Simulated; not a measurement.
Theory: DFT PBE, scalar-relativistic, plane waves, PAW. All cells share a 420 eV cutoff and Γ-centred k meshes spaced at most about 0.3 Å⁻¹ (about 0.25 or finer for metals, 2π included). No spin polarisation.

These are static total energies at zero pressure.

**Question.** Order these relaxed structures of Si₂I by energy, lowest first, with the energy over the lowest of them.
A.

```xyz
3
Lattice="3.9350 0.0000 0.0000 -1.9675 3.4078 0.0000 0.0000 0.0000 5.3320" Properties=species:S:1:pos:R:3 pbc="T T T"
Si    0.0000    2.2719    2.2980
Si    1.9675    1.1359    3.0339
I     0.0000    0.0000    0.0000
```

B.

```xyz
6
Lattice="0.0000 3.9981 3.9981 3.9981 0.0000 3.9981 3.9981 3.9981 0.0000" Properties=species:S:1:pos:R:3 pbc="T T T"
Si    2.9986    2.9986    4.9977
Si    2.9986    4.9977    2.9986
Si    4.9977    4.9977    4.9977
Si    4.9977    2.9986    2.9986
I     1.9991    1.9991    1.9991
I     0.0000    0.0000    0.0000
```

**Answer.** A (0 meV/atom), B (461 meV/atom). Forms: A P-3m1; B Fd-3m. Counting I atoms around Si (those within 1.25 times the shortest such distance or 1.15 times the sum of covalent radii, 1.27 where that leaves under three; a plus sign parts nearer from farther groups; the shortest distance is added where it exceeds 1.18 times the sum of covalent radii): A has Si 3+3 from 3.2 Å; B has Si 6 from 3.3 Å. A holds Si–Si nets (shortest 2.39 Å); in B the shortest Si–Si distance is 2.83 Å, near bonding range too. Both come from invented guesses. The lowest form computed isn't among them: it has space group P4/nmm (No. 129), 25.6 Å³/atom and lies 42 meV/atom below the best shown. Even the lowest of the cells shown lies +0.35 eV/atom against the elements.

Spin–orbit coupling, which can matter for I, is left out. In P-3m1 an odd number of electrons in the primitive cell allows no gap without spin; a larger cell or a magnetic state could open one. Cells relaxed within their symmetry can be saddle points. Some candidate types were left out of the draw beforehand, so a known form may be missing.
